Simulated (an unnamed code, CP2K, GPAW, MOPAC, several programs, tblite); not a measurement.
Many methods on one cell: HgBr2 (3R-MoS2 type)

HgBr2, 3R-MoS2 type, relaxed with r2SCAN+rVV10 in the unnamed code, was computed with several methods. The symmetry is R3m (No. 160, trigonal); a = 3.877 Å, c = 19.902 Å in the conventional setting, 28.78 Å³ an atom. Hg is surrounded by 6 Br at 2.85 Å; Br is surrounded by 3 Hg at 2.85 Å. The calculation is spin-unpolarised, and the structure need not be a phase that has been made.

Space group R3m:H (No. 160). a = 3.877 Å, b = 3.877 Å, c = 19.902 Å, α = 90.00°, β = 90.00°, γ = 120.00°

| atom | site | symmetry | x | y | z |
| --- | --- | --- | --- | --- | --- |
| Hg | 3a | 3m | 0.6667 | 0.3333 | 0.3333 |
| Br | 3a | 3m | 0.3333 | 0.6667 | 0.2447 |
| Br | 3a | 3m | 0.6667 | 0.3333 | 0.0886 |

Gaps and times are for a single point on this cell; volume and bulk modulus come from each method's own relaxation or energy curve at fixed shape, which is too stiff where a cell has free coordinates or axes. Times are rough, from shared hosts (Arm Neoverse V2), and each method has its own mesh and cell size. A double dagger marks a value from a curve with shape and coordinates held. PM6 (MOPAC), PM7 (MOPAC), GFN1-xTB (tblite), GFN2-xTB (tblite) treat a cluster of cells at its zone centre, which samples few k points: where these miss a band edge, the gap comes out too large for that reason alone. Gaps from k meshes are read at a limited set of points (mesh, symmetry points, PBE's band edges), so each method's own least gap may be somewhat smaller. xTB and the PM methods were fitted mostly to molecules, and can miss a solid's gap by electronvolts. Minimal bases can be far off for gaps. Curves at held shape can't give the bulk modulus of a layered or molecular crystal, so none is listed. GLLB-SC's gap includes the derivative discontinuity. d marks a direct gap, i an indirect one (no mark: not told apart), a dash a value that wasn't computed or didn't pass its checks.

```csv
method,kind,gap (eV),own volume (Å³/atom),bulk modulus (GPa),atoms computed,processor time
light PBE (260 eV and a coarse mesh),light plane-wave,1.22 i,–,–,3,1.6 s
GFN1-xTB (tblite),tight binding,3.36,27.96‡,–,81,
GFN2-xTB (tblite),tight binding,3.09,–,–,81,
PM6 (MOPAC),semi-empirical,7.21,–,–,81,
PM7 (MOPAC),semi-empirical,7.17,–,–,81,
PBE/single zeta (GPAW),small basis,1.23 i,–,–,3,
PBE,semilocal,1.20 i,–,–,3,10 s
PBE/SZV (CP2K),small basis,1.39 i,–,–,3,
PBE/DZVP (CP2K),small basis,1.31 i,31.01‡,–,3,
r2SCAN,semilocal,1.57 i,–,–,3,26 s
GLLB-SC (GPAW),model potential,2.39,–,–,3,
```

Against r2SCAN (1.57 eV) and with closed or daggered gaps left aside, the nearest gap at the points sampled is that of PBE/SZV (CP2K) (-0.18 eV) and the farthest that of PM6 (MOPAC) (+5.64 eV). r2SCAN is only a yardstick of convenience: semilocal gaps usually lie below measured ones, which GLLB-SC and hybrids aim to mend.

Spin-orbit coupling is left out; in compounds of Pb, Bi, Tl or Hg it can lower a gap by up to about 1 eV, split its edges or invert the bands.
